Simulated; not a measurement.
# MgCl2: the cell at several levels of theory

An exercise on one series of results from a longer session: the logs are not shown, and one member is left open.

Program: an electronic-structure code. PAW datasets, plane waves, zero pressure. The cell comes from a prototype generator: it can be a known phase or a hypothetical one. Spin polarisation is off.

## Starting point

This is the cell as the run starts from it, not yet at rest; its lengths are not the crystal's.

It is cubic, Fm-3m (No. 225); conventional cell a = 5.789 Å, 16.16 Å³ an atom. Around Mg lie 8 Cl at 2.51 Å; around Cl lie 4 Mg at 2.51 Å.

The structure in full:

```
Mg Cl
1.0
     0.00000    2.89437    2.89437
     2.89437    0.00000    2.89437
     2.89437    2.89437    0.00000
Mg Cl
1 2
Direct
  0.00000 0.00000 0.00000
  0.25000 0.25000 0.25000
  0.75000 0.75000 0.75000
```

Set-up of the first run:

input.yaml reads:

```yaml
crystal:
  lattice:
    - [0.0, 2.894372254, 2.894372254]
    - [2.894372254, 0.0, 2.894372254]
    - [2.894372254, 2.894372254, 0.0]
  atoms:
    - { symbol: Mg, position: [0.0, 0.0, 0.0] }
    - { symbol: Cl, position: [0.25, 0.25, 0.25] }
    - { symbol: Cl, position: [0.75, 0.75, 0.75] }
kpoints:
  mp_grid: { grid: [8, 8, 8] }
hamiltonian:
  xc: pbe
scf:
  occupations: { method: fermi_dirac, width: 0.02 }
relax:
  f_tol: 0.005
  cell: {}
```

Run with:

```bash
$ dft run input.yaml --threads 2 --pin off --max-ram 2211MiB --backend cpu --events-out ev --progress --plain --runs-dir out
```

Steps of the session up to this table: PBE: cell and atoms; Relaxing with r2SCAN; Relaxation with PBEsol; Relaxing with LDA; HSE06: cell and atoms.

One of the session's tables, all rows but one given; the rest of the session is left out.

| level | a (Å) | volume (Å³/atom) |
| --- | --- | --- |
| PBE | 6.371 | 21.554 |
| r2SCAN | ? | ? |
| PBEsol | 6.289 | 20.729 |
| LDA | 6.209 | 19.950 |
| HSE06 | 6.325 | 21.088 |

**Question.** Estimate the row for r2SCAN.

The run gave: a (Å): 6.333; volume (Å³/atom): 21.164. In the column «a (Å)» it lies between HSE06 (6.325) and PBE (6.371).

In words: The first relaxation changed the volume by +33.3 % from the start. LDA gives the smallest cell and PBE the largest; they differ by 8.0 % in volume, a mean of 2.6 % in length. The meshes differ: PBE 8×8×8, r2SCAN 6×6×6, PBEsol 6×6×6, LDA 6×6×6, HSE06 4×4×4.

Wall time of the runs with 3 atoms in the input: PBEsol relaxation, 1.9 s; LDA relaxation, 2 s; PBE relaxation, 5.1 s; r2SCAN relaxation, 5.5 s; HSE06 relaxation, 15 s. They ran on 2 threads of Arm Neoverse V2. This isn't a like-for-like benchmark. The hosts were shared, and the program was a development build.
